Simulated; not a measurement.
**Polymorphs of Al₃VN₄**

Level of theory: DFT PBE, scalar-relativistic, plane waves, PAW. All cells share a 420 eV cutoff and Γ-centred k meshes spaced at most about 0.3 Å⁻¹ (about 0.25 or finer for metals, 2π included). Spin is collinear in cells that carry moments; the others ran without spin or lost their moments.

The zero of energy is the elements' standard structures at the same level (N₂ as a molecule); no fitted shifts are applied.

These are static total energies at zero pressure. Larger cells and other orderings weren't all tried, so the list isn't exhaustive. Kohn–Sham gaps at this level usually fall short of measured ones. The magnetic state reached may not be the lowest.

Invented guesses were relaxed alike, and ends that match in structure, energy and magnetic state were merged. ΔE counts from the first row. Coordination counts N atoms around Al and V (those within 1.25 times the shortest such distance or 1.15 times the sum of covalent radii). The ends were matched against large subsets of the Crystallography Open Database and the Materials Project, so a missing match doesn't prove that a structure is unreported.

```csv
#,reached from,type and space group,atoms,Å³/atom,coordination,ΔE (meV/atom),gap on mesh (eV),moments,in databases
1,Al and V ordered on rock salt sites,P4/mmm (No. 123),8,8.6,"Al 6, V 6",0,0.00,"parallel, 0.7 μB",no match
2,Al and V ordered on rock salt sites,Cmmm (No. 65),8,8.7,"Al 6, V 6",22,0.00,"parallel, 1.3 μB",no match
3,Al and V ordered on rock salt sites,Pm-3m (No. 221),8,8.6,"Al 6, V 6",46,0.00,"parallel, 1.0 μB",no match
4,Al and V ordered on tungsten carbide sites,P-6m2 (No. 187),8,8.9,"Al 6, V 6",364,0.12,none,no match
```

The lowest: Space group P4/mmm (No. 123), tetragonal, a = 2.866 Å, c = 8.378 Å. Around Al on a site of symmetry 4mm lie 6 N at 2.03–2.13 Å, 8 Al at 2.87–2.89 Å and 4 V at 2.94 Å; Al on a site of symmetry 4/mmm has 6 N at 2.03–2.04 Å; V has 4 N at 2.03 Å, 2 N at 2.15 Å, 4 V at 2.87 Å and 8 Al at 2.94 Å; N on a site of symmetry 4/mmm has 6 Al at 2.03–2.06 Å; N on a site of symmetry 4mm is surrounded by 5 Al at 2.03–2.04 Å and 1 V at 2.15 Å; 1 more site not described. Its energy over the elements is −1.07 eV/atom. Whether it is stable depends on the other phases of the system, which aren't compared here. An observed structure of this formula, if there is one, may be missing.

```
Al V N
1.0
     2.86552    0.00000    0.00000
     0.00000    2.86552    0.00000
     0.00000    0.00000    8.37774
Al V N
3 1 4
Direct
  0.00000 0.00000 0.75425
  0.50000 0.50000 0.00000
  0.00000 0.00000 0.24575
  0.50000 0.50000 0.50000
  0.00000 0.00000 0.00000
  0.50000 0.50000 0.24324
  0.00000 0.00000 0.50000
  0.50000 0.50000 0.75676
```

The second: Space group Cmmm (No. 65), orthorhombic, a = 5.824 Å, b = 8.275 Å, c = 2.878 Å. Al on a site of symmetry 2/m is surrounded by 6 N at 2.05–2.07 Å, 8 Al at 2.88–2.91 Å and 4 V at 2.91 Å; Al on a site of symmetry mmm is surrounded by 6 N at 2.01–2.03 Å, 10 Al at 2.88–2.91 Å and 2 V at 2.91 Å; V has 6 N at 2.08–2.11 Å, 2 V at 2.88 Å and 10 Al at 2.91 Å; N on a site of symmetry m2m is surrounded by 5 Al at 2.03–2.05 Å and 1 V at 2.11 Å; 1 more site not described. Counting N atoms around Al and V, the first and the second both have Al 6, V 6. Shaken at random and relaxed again, row 2 came back. Cells without such a test can be saddle points.

```
CELL_PARAMETERS angstrom
2.91197 -4.13751 0.00000
2.91197 4.13751 0.00000
0.00000 0.00000 2.87814
ATOMIC_POSITIONS crystal
Al 0.00000 0.50000 0.50000
Al 0.50000 0.00000 0.50000
Al 0.50000 0.50000 0.00000
V 0.00000 0.00000 0.00000
N 0.74524 0.25476 0.00000
N 0.74148 0.74148 0.50000
N 0.25852 0.25852 0.50000
N 0.25476 0.74524 0.00000
```

Some structure types and database cells were kept out of the candidates from the start, so a known form may be missing.
